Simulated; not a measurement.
**CdO: how the settings move a single-point run**

Aim: see which settings change the result for CdO, by how much, and at what cost. The cell is built on a prototype (wurtzite) and needn't be the phase found in nature.

Program: an electronic-structure code. Level of theory: reference: DFT, PBE, plane waves, PAW. These are calculated values, not measurements.

1 further run of the same task is left out (it didn't finish).

## (1) Starting point

It takes space group P6_3mc (No. 186, hexagonal). Conventional cell: a = 3.650 Å, b = 3.650 Å, c = 5.635 Å, α = 90.00°, β = 90.00°, γ = 120.00°. Cd (site symmetry 3m) is surrounded by 4 O at 2.19 to 2.22 Å. Around O (site symmetry 3m) lie 4 Cd at 2.19 to 2.22 Å.

Coordinates:

```
Cd O
1.0
     3.65007    0.00000    0.00000
    -1.82503    3.16105    0.00000
     0.00000    0.00000    5.63499
Cd O
2 2
Direct
  0.33333 0.66667 0.99052
  0.66667 0.33333 0.49052
  0.33333 0.66667 0.38448
  0.66667 0.33333 0.88448
```

## (2) The reference run

Input file input.yaml:

```yaml
crystal:
  lattice:
    - [3.6500693579, 0.0, 0.0]
    - [-1.825034679, 3.1610527895, 0.0]
    - [0.0, 0.0, 5.6349871057]
  atoms:
    - { symbol: Cd, position: [0.3333333333, 0.6666666667, -0.0094810667] }
    - { symbol: Cd, position: [0.6666666667, 0.3333333333, 0.4905189333] }
    - { symbol: O, position: [0.3333333333, 0.6666666667, 0.3844810667] }
    - { symbol: O, position: [0.6666666667, 0.3333333333, 0.8844810667] }
kpoints:
  mp_grid: { grid: [6, 6, 4] }
hamiltonian:
  xc: pbe
scf:
  occupations: { method: fermi_dirac, width: 0.02 }
  n_extra_bands: 5
output:
  forces: true
  stress: true
  eigenvalues: true
  write_density: true
  write_potential: true
  elf: true
  volumetric_format: npy
```

On the command line:

```bash
dft run input.yaml --threads 4 --pin off --max-ram 3686MiB --backend cpu --events-out ev --progress --plain --runs-dir out
```

The main lines of its log:

```text
[...]
Basis set: ecut = 420 eV, 1255 PW (Γ), exchange–correlation on 50×50×80 points (8 copies of the dense FFT grid, shifted against one another)
[...]
k-points: 21 of 144 (time reversal used)
[...]
SCF iter   1: F=—  HF=-17642.836107 eV  |F-HF|=—  |Δ(HF+E_count)|=         —  Δρ=1.10e-3  dr2=2.77e-4  ethr=1.77e-3  ⟨swp⟩=5.8  Hψ=2451  notcnv=0
preconditioner: auto → Resta (q_TF=auto, 2.629 Å⁻¹)  ε∞=5.7  [insulator: Δε(μ)=1.038 eV  Ē_g=12.769 eV  σ=0.020 eV  W_gap=0.52  n_scr=22 (ndim 8)  ℏωp=27.6 eV  f_vac=0.126  D(μ)=0.38/eV (n_scr^D=0)  ε∞_Penn≈5.7]
SCF iter   2: F=—  HF=-17642.838132 eV  |F-HF|=—  |Δ(HF+E_count)|=   2.03e-3  Δρ=5.77e-4  dr2=1.31e-4  ethr=5.33e-7  ⟨swp⟩=3.0  Hψ=1551  notcnv=0
[...]
SCF iter   5: F=—  HF=-17642.838343 eV  |F-HF|=—  |Δ(HF+E_count)|=   1.70e-6  Δρ=2.17e-5  dr2=3.51e-7  ethr=1.21e-8  ⟨swp⟩=2.0  Hψ=821  notcnv=0
SCF iter   6: F=-17642.838343 eV  HF=-17642.838343 eV  |F-HF|=4.12e-8  |Δ(HF+E_count)|=   2.60e-7  Δρ=1.28e-5  dr2=7.03e-8  ethr=1.92e-10  ⟨swp⟩=10.8  Hψ=4363  notcnv=0
[...]
SCF converged after 6 iterations
Free energy (F): -17642.838343 eV
[...]
E sigma→0 (E₀):  -17642.838113 eV
[...]
Fermi energy:    8.919368 eV
[...]
  P = ⅓ Tr σ = 3.7162 GPa (37.162 kbar)
[...]
```

It took 0.67 s on 4 threads of Intel Xeon 6975P-C (Granite Rapids), shared host; peak memory 0.41 GiB.

## (3) Changed: n_extra_bands 1

input.yaml: that of step 2 with these lines changed.

```diff
@@ -16,3 +16,3 @@
   occupations: { method: fermi_dirac, width: 0.02 }
-  n_extra_bands: 5
+  n_extra_bands: 1
 output:
@@ -21,5 +21 @@
   eigenvalues: true
-  write_density: true
-  write_potential: true
-  elf: true
-  volumetric_format: npy
```

On the command line:

```bash
dft run input.yaml --threads 4 --pin off --max-ram 3686MiB --backend cpu --events-out ev --progress --plain --runs-dir out
```

The log of the run (excerpt; [...] marks lines left out):

```text
Warning: RAYON_NUM_THREADS=4 ignored (pool sized by the plan → 4); use --threads N
scf.n_extra_bands = 1 over 26 filled bands (N_el = 52.0): the run solves 27 bands
[...]
Pseudopotentials: kind: paw
Pseudopotential: Cd, paw, valence charge 20, recommended cutoff 420 eV (normal), Cd.paw
Pseudopotential: O, paw, valence charge 6, recommended cutoff 420 eV (normal), O.paw
Functional definition: PBE
[...]
Crystal: 4 atoms, lattice volume = 65.017 Å³
Basis set: ecut = 420 eV, 1255 PW (Γ), exchange–correlation on 50×50×80 points (8 copies of the dense FFT grid, shifted against one another)
Bands: 27, of which v1, the nominal top of the filled ones, is band 26 counted from 1 (25 counted from 0)
Symmetry: 12 space group operations
Space group: P63mc (ITA 186), of the structure as read, at distance tolerance 4.0e-5 Å
k-points: 21 of 144 (time reversal used)
[...]
SCF iter   1: F=—  HF=-17642.836504 eV  |F-HF|=—  |Δ(HF+E_count)|=         —  Δρ=1.07e-3  dr2=2.59e-4  ethr=1.77e-3  ⟨swp⟩=6.0  Hψ=2003  notcnv=0
[...]
SCF iter   6: F=-17642.838343 eV  HF=-17642.838343 eV  |F-HF|=3.96e-8  |Δ(HF+E_count)|=   3.62e-7  Δρ=1.49e-5  dr2=9.54e-8  ethr=1.92e-10  ⟨swp⟩=2.5  Hψ=2199  notcnv=0
[...]
SCF converged after 6 iterations
Free energy (F): -17642.838343 eV
[...]
E sigma→0 (E₀):  -17642.838113 eV
Entropy (-TS):   -0.000460 eV (-0.115 meV/atom)
Fermi energy:    8.919399 eV
[...]
--- Forces (eV/Å), atoms counted from 1 ---
  atom   1  Cd    -0.00000000    -0.00000000    -0.00265216
  atom   2  Cd     0.00000000     0.00000000    -0.00265216
  atom   3  O      0.00000000     0.00000000     0.00260917
  atom   4  O     -0.00000000    -0.00000000     0.00260917
[...]
--- Stress (GPa, compression-positive) ---
        3.685434       0.000000       0.000000
        0.000000       3.685434       0.000000
       -0.000000       0.000000       3.777826
  P = ⅓ Tr σ = 3.7162 GPa (37.162 kbar)
--- Band table (eV; the first three rows and the last of 21) ---
  k-point 0: bands = ["-91.2207", "-91.2203", "-52.3326", "-52.3253", "-52.3082", "-52.3082", "-52.3068", "-52.3068", "-7.9683", "-7.6647", "1.9048", "1.9048", "2.0564", "2.0601", "2.0601", "2.6782", "2.6782", "2.9493", "2.9493", "3.1453", "4.9970", "8.2802", "8.2802", "8.6957", "8.8207", [...]
[...]
```

It took 0.63 s on 4 threads of Intel Xeon 6975P-C (Granite Rapids), shared host; peak memory 0.39 GiB.

Energy and cycle count are those of the reference, so the change (band count) left the result and the number of cycles as they were.

## (4) Changing settings: pseudopotentials.kind nc

input.yaml: that of step 2 with these lines changed.

```diff
@@ -14,2 +14,3 @@
   xc: pbe
+  pseudopotentials: { kind: nc }
 scf:
@@ -21,5 +22 @@
   eigenvalues: true
-  write_density: true
-  write_potential: true
-  elf: true
-  volumetric_format: npy
```

On the command line:

```bash
dft run input.yaml --threads 4 --pin off --max-ram 3686MiB --backend cpu --events-out ev --progress --plain --runs-dir out
```

The log of the run (excerpt; [...] marks lines left out):

```text
Warning: RAYON_NUM_THREADS=4 ignored (pool sized by the plan → 4); use --threads N
scf.n_extra_bands = 5 over 26 filled bands (N_el = 52.0): the run solves 31 bands
[...]
Pseudopotentials: kind: nc
Pseudopotential: Cd, nc, valence charge 20, recommended cutoff 1071 eV (normal), Cd.nc.paw
Pseudopotential: O, nc, valence charge 6, recommended cutoff 1240 eV (normal), O.nc.paw
[... 1 set-up line as earlier in the session ...]
[...]
Crystal: 4 atoms, lattice volume = 65.017 Å³
Basis set: ecut = 1240 eV, 6453 PW (Γ), exchange–correlation on 90×90×144 points (8 copies of the dense FFT grid, shifted against one another)
Bands: 31, of which v1, the nominal top of the filled ones, is band 26 counted from 1 (25 counted from 0)
[... 2 set-up lines as earlier in the session ...]
k-points: 21 of 144 (time reversal used)
[...]
SCF iter   1: F=—  HF=-10463.138791 eV  |F-HF|=—  |Δ(HF+E_count)|=         —  Δρ=9.07e-2  dr2=3.69e0  ethr=3.10e-3  ⟨swp⟩=8.0  Hψ=3309  notcnv=0
[...]
SCF iter   9: F=-10461.957114 eV  HF=-10461.957114 eV  |F-HF|=2.53e-9  |Δ(HF+E_count)|=   2.22e-7  Δρ=4.35e-6  dr2=9.13e-9  ethr=1.92e-10  ⟨swp⟩=13.6  Hψ=3714  notcnv=0
[...]
SCF converged after 9 iterations
Free energy (F): -10461.957114 eV
[...]
E sigma→0 (E₀):  -10461.956882 eV
Entropy (-TS):   -0.000463 eV (-0.116 meV/atom)
Fermi energy:    9.012118 eV
[...]
--- Forces (eV/Å), atoms counted from 1 ---
  atom   1  Cd    -0.00000000    -0.00000000    -0.00292788
  atom   2  Cd     0.00000000     0.00000000    -0.00292788
  atom   3  O      0.00000000    -0.00000000     0.00291773
  atom   4  O     -0.00000000     0.00000000     0.00291773
[...]
--- Stress (GPa, compression-positive) ---
        3.717627       0.000000       0.000000
       -0.000000       3.717627      -0.000000
        0.000000       0.000000       3.793712
  P = ⅓ Tr σ = 3.7430 GPa (37.430 kbar)
--- Band table (eV; the first three rows and the last of 21) ---
[...]
```

It took 2.3 s on 4 threads of Intel Xeon 6975P-C (Granite Rapids), shared host; peak memory 0.58 GiB.

After a change of potentials the difference of the totals has no physical meaning; pressure, gap, moments and forces, where computed, barely move. The two sets of potentials agree on what can be compared.

## (5) A further run, with the input changed

input.yaml: that of step 2 with these lines changed.

```diff
@@ -17,2 +17,4 @@
   n_extra_bands: 5
+  convergence: { dr2_threshold: 0.0001 }
+  max_iter: 68
 output:
@@ -21,5 +23 @@
   eigenvalues: true
-  write_density: true
-  write_potential: true
-  elf: true
-  volumetric_format: npy
```

On the command line:

```bash
dft run input.yaml --threads 4 --pin off --max-ram 3686MiB --backend cpu --events-out ev --progress --plain --runs-dir out
```

The log of the run (excerpt; [...] marks lines left out):

```text
Warning: scf.convergence.dr2_threshold = 1e-4 eV is looser than this run's default, which is 1e-7 eV or tighter. The error in the forces grows as the threshold's square root, so leave the key out unless less accurate forces are enough
Warning: output.stress: scf.convergence.dr2_threshold = 1e-4 eV is looser than the 4e-10 eV advised for a printed stress (1e-10 eV for each atom of the cell: 4). What an SCF threshold leaves in a stress goes as its square root, and in the free energy as the threshold itself, and one [...]
Warning: RAYON_NUM_THREADS=4 ignored (pool sized by the plan → 4); use --threads N
scf.n_extra_bands = 5 over 26 filled bands (N_el = 52.0): the run solves 31 bands
[...]
[... 4 set-up lines as earlier in the session ...]
[...]
Crystal: 4 atoms, lattice volume = 65.017 Å³
Basis set: ecut = 420 eV, 1255 PW (Γ), exchange–correlation on 50×50×80 points (8 copies of the dense FFT grid, shifted against one another)
Bands: 31, of which v1, the nominal top of the filled ones, is band 26 counted from 1 (25 counted from 0)
[... 2 set-up lines as earlier in the session ...]
k-points: 21 of 144 (time reversal used)
[...]
SCF iter   1: F=—  HF=-17642.836107 eV  |F-HF|=—  |Δ(HF+E_count)|=         —  Δρ=1.10e-3  dr2=2.77e-4  ethr=1.77e-3  ⟨swp⟩=5.8  Hψ=2451  notcnv=0
[...]
SCF iter   6: F=-17642.838343 eV  HF=-17642.838343 eV  |F-HF|=3.62e-8  |Δ(HF+E_count)|=   2.59e-7  Δρ=1.22e-5  dr2=6.26e-8  ethr=6.48e-10  ⟨swp⟩=3.7  Hψ=2009  notcnv=0
[...]
SCF converged after 6 iterations
Free energy (F): -17642.838343 eV
[...]
E sigma→0 (E₀):  -17642.838113 eV
Entropy (-TS):   -0.000460 eV (-0.115 meV/atom)
Fermi energy:    8.919354 eV
[...]
--- Forces (eV/Å), atoms counted from 1 ---
  atom   1  Cd    -0.00000000    -0.00000000    -0.00265039
  atom   2  Cd     0.00000000     0.00000000    -0.00265039
  atom   3  O      0.00000000     0.00000000     0.00260814
  atom   4  O     -0.00000000    -0.00000000     0.00260814
[...]
--- Stress (GPa, compression-positive) ---
        3.685503       0.000000       0.000000
       -0.000000       3.685503      -0.000000
        0.000000       0.000000       3.777802
  P = ⅓ Tr σ = 3.7163 GPa (37.163 kbar)
--- Band table (eV; the first three rows and the last of 21) ---
[...]
```

Wall time 0.59 s (4 threads of Intel Xeon 6975P-C (Granite Rapids), shared host); peak memory 0.4 GiB.

## (6) A look at that input

The program finished normally, with warnings (force scf threshold loose, stress scf threshold loose). Its log warns: «scf.convergence.dr2_threshold = 1e-4 eV is looser than this run's default, which is 1e-7 eV or tighter. The error in the forces grows as the threshold's square root ...»

The threshold asked is loose, but the program put off the close and ended at dr2 = 6.3e-8, so little accuracy was lost here.

The way back: delete scf.convergence.dr2_threshold (the default then holds).

Energy and cycle count are those of the reference, so the change (convergence setting) left the result and the number of cycles as they were.

## (7) Changing settings: ecutrho_ratio 8

input.yaml: that of step 2 with these lines changed.

```diff
@@ -17,2 +17,3 @@
   n_extra_bands: 5
+  max_iter: 99
 output:
@@ -21,5 +22,3 @@
   eigenvalues: true
-  write_density: true
-  write_potential: true
-  elf: true
-  volumetric_format: npy
+basis:
+  ecutrho_ratio: 8
```

On the command line:

```bash
dft run input.yaml --threads 4 --pin off --max-ram 3686MiB --backend cpu --events-out ev --progress --plain --runs-dir out
```

The log of the run (excerpt; [...] marks lines left out):

```text
Warning: RAYON_NUM_THREADS=4 ignored (pool sized by the plan → 4); use --threads N
scf.n_extra_bands = 5 over 26 filled bands (N_el = 52.0): the run solves 31 bands
[...]
[... 4 set-up lines as earlier in the session ...]
[...]
Crystal: 4 atoms, lattice volume = 65.017 Å³
Basis set: ecut = 420 eV, 1255 PW (Γ), exchange–correlation on 72×72×108 points (8 copies of the dense FFT grid, shifted against one another)
Bands: 31, of which v1, the nominal top of the filled ones, is band 26 counted from 1 (25 counted from 0)
[... 2 set-up lines as earlier in the session ...]
k-points: 21 of 144 (time reversal used)
[...]
SCF iter   1: F=—  HF=-17642.836200 eV  |F-HF|=—  |Δ(HF+E_count)|=         —  Δρ=1.11e-3  dr2=2.77e-4  ethr=1.77e-3  ⟨swp⟩=5.8  Hψ=2452  notcnv=0
[...]
SCF iter   6: F=-17642.838355 eV  HF=-17642.838355 eV  |F-HF|=3.89e-8  |Δ(HF+E_count)|=   2.58e-7  Δρ=1.25e-5  dr2=6.60e-8  ethr=1.92e-10  ⟨swp⟩=6.8  Hψ=2636  notcnv=0
[...]
SCF converged after 6 iterations
Free energy (F): -17642.838355 eV
[...]
E sigma→0 (E₀):  -17642.838125 eV
Entropy (-TS):   -0.000460 eV (-0.115 meV/atom)
Fermi energy:    8.919360 eV
[...]
--- Forces (eV/Å), atoms counted from 1 ---
  atom   1  Cd    -0.00000000    -0.00000000    -0.00265068
  atom   2  Cd     0.00000000     0.00000000    -0.00265068
  atom   3  O      0.00000000     0.00000000     0.00261237
  atom   4  O     -0.00000000    -0.00000000     0.00261237
[...]
--- Stress (GPa, compression-positive) ---
        3.685419      -0.000000      -0.000000
        0.000000       3.685419       0.000000
        0.000000      -0.000000       3.777955
  P = ⅓ Tr σ = 3.7163 GPa (37.163 kbar)
--- Band table (eV; the first three rows and the last of 21) ---
[...]
```

It took 0.61 s on 4 threads of Intel Xeon 6975P-C (Granite Rapids), shared host; peak memory 0.42 GiB.

Changing the numerical grids leaves the energy as it was (0.0 meV/atom).

## (8) Changing settings: mp_grid.grid [4, 4, 4]

input.yaml: that of step 2 with these lines changed.

```diff
@@ -11,3 +11,3 @@
 kpoints:
-  mp_grid: { grid: [6, 6, 4] }
+  mp_grid: { grid: [4, 4, 4] }
 hamiltonian:
@@ -21,5 +21 @@
   eigenvalues: true
-  write_density: true
-  write_potential: true
-  elf: true
-  volumetric_format: npy
```

On the command line:

```bash
dft run input.yaml --threads 4 --pin off --max-ram 3686MiB --backend cpu --events-out ev --progress --plain --runs-dir out
```

The log of the run (excerpt; [...] marks lines left out):

```text
Warning: RAYON_NUM_THREADS=4 ignored (pool sized by the plan → 4); use --threads N
scf.n_extra_bands = 5 over 26 filled bands (N_el = 52.0): the run solves 31 bands
[...]
[... 4 set-up lines as earlier in the session ...]
[...]
Crystal: 4 atoms, lattice volume = 65.017 Å³
Basis set: ecut = 420 eV, 1255 PW (Γ), exchange–correlation on 50×50×80 points (8 copies of the dense FFT grid, shifted against one another)
Bands: 31, of which v1, the nominal top of the filled ones, is band 26 counted from 1 (25 counted from 0)
[... 2 set-up lines as earlier in the session ...]
k-points: 12 of 64 (time reversal used)
[...]
SCF iter   1: F=—  HF=-17642.819261 eV  |F-HF|=—  |Δ(HF+E_count)|=         —  Δρ=9.97e-4  dr2=2.52e-4  ethr=1.77e-3  ⟨swp⟩=5.8  Hψ=1401  notcnv=0
[...]
SCF iter   6: F=-17642.821608 eV  HF=-17642.821608 eV  |F-HF|=1.09e-10  |Δ(HF+E_count)|=   8.79e-9  Δρ=1.48e-6  dr2=1.14e-9  ethr=8.69e-11  ⟨swp⟩=4.7  Hψ=1369  notcnv=0
[...]
SCF converged after 6 iterations
Free energy (F): -17642.821608 eV
[...]
E sigma→0 (E₀):  -17642.821093 eV
Entropy (-TS):   -0.001031 eV (-0.258 meV/atom)
Fermi energy:    8.917873 eV
[...]
--- Forces (eV/Å), atoms counted from 1 ---
  atom   1  Cd    -0.00000000    -0.00000000     0.00481060
  atom   2  Cd    -0.00000000     0.00000000     0.00481060
  atom   3  O      0.00000000     0.00000000    -0.00479646
  atom   4  O     -0.00000000    -0.00000000    -0.00479646
[...]
--- Stress (GPa, compression-positive) ---
        3.774801       0.000000       0.000000
       -0.000000       3.774801       0.000000
        0.000000       0.000000       3.712535
  P = ⅓ Tr σ = 3.7540 GPa (37.540 kbar)
--- Band table (eV; the first three rows and the last of 12) ---
[...]
```

Run time: 0.43 s. Hardware: 4 threads of Intel Xeon 6975P-C (Granite Rapids), shared host; peak memory 0.37 GiB.

Changing the k-point mesh moves the energy by +4.2 meV/atom. Sampling errors of the energy have no fixed sign.

## (9) Variant: symmetry.detect false

input.yaml: that of step 2 with these lines changed.

```diff
@@ -10,2 +10,3 @@
     - { symbol: O, position: [0.6666666667, 0.3333333333, 0.8844810667] }
+  symmetry: { detect: false }
 kpoints:
@@ -21,5 +22 @@
   eigenvalues: true
-  write_density: true
-  write_potential: true
-  elf: true
-  volumetric_format: npy
```

On the command line:

```bash
dft run input.yaml --threads 4 --pin off --max-ram 3686MiB --backend cpu --events-out ev --progress --plain --runs-dir out
```

The log of the run (excerpt; [...] marks lines left out):

```text
Warning: RAYON_NUM_THREADS=4 ignored (pool sized by the plan → 4); use --threads N
scf.n_extra_bands = 5 over 26 filled bands (N_el = 52.0): the run solves 31 bands
[...]
[... 4 set-up lines as earlier in the session ...]
[...]
Crystal: 4 atoms, lattice volume = 65.017 Å³
Basis set: ecut = 420 eV, 1255 PW (Γ), exchange–correlation on 50×50×80 points (8 copies of the dense FFT grid, shifted against one another)
Bands: 31, of which v1, the nominal top of the filled ones, is band 26 counted from 1 (25 counted from 0)
Symmetry: 1 space group operations
k-points: 76 of 144 (time reversal used)
[...]
SCF iter   1: F=—  HF=-17642.836076 eV  |F-HF|=—  |Δ(HF+E_count)|=         —  Δρ=1.10e-3  dr2=2.78e-4  ethr=1.77e-3  ⟨swp⟩=5.6  Hψ=8810  notcnv=0
[...]
SCF iter   6: F=-17642.838343 eV  HF=-17642.838343 eV  |F-HF|=4.62e-8  |Δ(HF+E_count)|=   2.61e-7  Δρ=1.32e-5  dr2=7.61e-8  ethr=1.92e-10  ⟨swp⟩=6.9  Hψ=9416  notcnv=0
[...]
SCF converged after 6 iterations
Free energy (F): -17642.838343 eV
[...]
E sigma→0 (E₀):  -17642.838113 eV
Entropy (-TS):   -0.000460 eV (-0.115 meV/atom)
Fermi energy:    8.919372 eV
[...]
--- Forces (eV/Å), atoms counted from 1 ---
  atom   1  Cd    -0.00000018    -0.00000037    -0.00265579
  atom   2  Cd    -0.00000167     0.00000217    -0.00263355
  atom   3  O      0.00000002    -0.00000018     0.00260884
  atom   4  O     -0.00000008    -0.00000013     0.00260953
[...]
--- Stress (GPa, compression-positive) ---
        3.685416      -0.000000      -0.000001
       -0.000000       3.685416       0.000000
       -0.000001       0.000000       3.777933
  P = ⅓ Tr σ = 3.7163 GPa (37.163 kbar)
--- Band table (eV; the first three rows and the last of 76) ---
[...]
```

Wall time 1.3 s (4 threads of Intel Xeon 6975P-C (Granite Rapids), shared host); peak memory 0.45 GiB.

Energy and cycle count are those of the reference, so the change (use of symmetry) left the result and the number of cycles as they were.

## (10) Side by side

| run | ending | energy change | pressure (GPa) | gap (eV) | force (eV/Å) | cycles | time |
| --- | --- | --- | --- | --- | --- | --- | --- |
| reference | converged | 0 | 3.7 | 0.00 | 0.00 | 6 | 0.67 s |
| 1: n_extra_bands 1 | converged | 0.0 meV/atom | 3.7 | 0.00 | 0.00 | 6 | 0.63 s |
| 2: pseudopotentials.kind nc | converged | not comparable | 3.7 | 0.00 | 0.00 | 9 | 2.3 s |
| 3: dr2_threshold 0.0001 | converged | 0.0 meV/atom | 3.7 | 0.00 | 0.00 | 6 | 0.59 s |
| 4: ecutrho_ratio 8 | converged | 0.0 meV/atom | 3.7 | 0.00 | 0.00 | 6 | 0.61 s |
| 5: mp_grid.grid [4, 4, 4] | converged | +4.2 meV/atom | 3.8 | 0.00 | 0.00 | 6 | 0.43 s |
| 6: symmetry.detect false | converged | 0.0 meV/atom | 3.7 | 0.00 | 0.00 | 6 | 1.3 s |

Times don't compare one to one where runs were asked for different outputs or read a saved state (see the inputs); cycles may leave out searches for a lower state.

Residual by cycle in the longest SCF loop of each run; runs are numbered as in the table. The quantity is the density residual dr2, in eV.

```csv
cycle,reference,run 1,run 2,run 3,run 4,run 5,run 6
1,2.8e-4,2.6e-4,3.69,2.8e-4,2.8e-4,2.5e-4,2.8e-4
2,1.3e-4,1.1e-4,0.457,1.3e-4,1.3e-4,1.4e-4,1.3e-4
3,3.0e-5,4.3e-5,0.0857,3.0e-5,3.0e-5,1.4e-5,2.9e-5
4,6.3e-6,5.8e-6,0.0184,6.3e-6,6.3e-6,1.0e-6,6.3e-6
5,3.5e-7,5.9e-7,9.7e-4,3.4e-7,3.4e-7,4.5e-8,3.5e-7
6,7.0e-8,9.5e-8,3.4e-5,6.3e-8,6.6e-8,1.1e-9,7.6e-8
7,-,-,2.7e-6,-,-,-,-
8,-,-,1.2e-7,-,-,-,-
9,-,-,9.1e-9,-,-,-,-
```

Of the converged runs whose energies compare with the reference's, «mp_grid.grid [4, 4, 4]» moves the energy most (+4.2 meV/atom). Semilocal functionals close small gaps, so the missing gap need not be the real solid's. Of the variants the dearest is «pseudopotentials.kind nc» (2.3 s), the cheapest «mp_grid.grid [4, 4, 4]» (0.43 s), on a shared host.
